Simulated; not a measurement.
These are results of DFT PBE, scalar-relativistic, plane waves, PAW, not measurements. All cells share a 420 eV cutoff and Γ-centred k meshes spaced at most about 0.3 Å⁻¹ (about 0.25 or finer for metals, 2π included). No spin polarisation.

The zero of energy is the elements' standard structures at the same level (O₂ as a molecule); no fitted shifts are applied.

All energies are static (0 K, no zero-point motion). Only the structures computed here compete, so a lower one can exist. Spin–orbit coupling, which can matter for Ta, is left out.

A search for LiTa3O4 gave 7 distinct relaxed structures. Coordination counts O atoms around Li and Ta (those within 1.25 times the shortest such distance or 1.15 times the sum of covalent radii; a plus sign parts nearer from farther groups; the shortest distance is added where it is long for a bond; a slash parts the counts of unlike sites). Cells relaxed within their symmetry can be saddle points.

Question: Which structure of LiTa3O4 came out lowest?

Answer: The one with space group P1 (No. 1), reached from: a relaxed cell, shaken at random and relaxed again. It has a = 2.875 Å, b = 2.923 Å, c = 10.870 Å, α = 92.5°, β = 92.1°, γ = 91.6°, 11.4 Å³/atom, no gap on the mesh. Around Li lie 3 O at 1.89–1.93 Å, 2 O at 2.75–2.84 Å, 4 Li at 2.88–2.92 Å and 2 Ta at 2.94–2.97 Å; Ta on its first site has 4 O at 2.23–2.29 Å, 1 O at 2.61 Å, 1 Ta at 2.70 Å and 4 Ta at 2.88–2.92 Å; Ta on its second site has 4 O at 2.22–2.28 Å, 1 Ta at 2.70 Å and 4 Ta at 2.88–2.92 Å; O on its first site is surrounded by 1 Li at 1.93 Å and 4 Ta at 2.22–2.28 Å; 4 more sites not described. Its energy over the elements is −1.82 eV/atom. Whether it is stable depends on the other phases of the system, which aren't compared here. An observed structure of this formula, if there is one, may be missing.

```yaml
crystal:
  lattice:
    - [2.87517, 0.00000, 0.00000]
    - [-0.08242, 2.92233, 0.00000]
    - [-0.39918, -0.48268, 10.85221]
  atoms:
    - { symbol: Li, position: [0.79504, 0.98093, 0.85976] }
    - { symbol: Ta, position: [0.63428, 0.05828, 0.38407] }
    - { symbol: Ta, position: [0.34353, 0.43957, 0.59789] }
    - { symbol: Ta, position: [0.08712, 0.51295, 0.08630] }
    - { symbol: O, position: [0.85752, 0.95505, 0.68357] }
    - { symbol: O, position: [0.59522, 0.02210, 0.14352] }
    - { symbol: O, position: [0.56490, 0.48902, 0.94878] }
    - { symbol: O, position: [0.12240, 0.54209, 0.29610] }
```

Question: How much higher is the Cmmm structure with 12.4 Å³/atom and coordination Li 8 from 2.4 Å, Ta 4 (reached from: NaCu3O4 type (Cmmm))?

Answer: 66 meV/atom. It has no gap on its mesh.

Question: How much higher is the Pmm2 structure with 11.3 Å³/atom and coordination Li 1+4, Ta 4/4+1/7 (reached from: Ba4GaSn3 type (Pmm2))?

Answer: 32 meV/atom. It has no gap on its mesh.

Some structure types and database cells were kept out of the candidates from the start, so a known form may be missing.
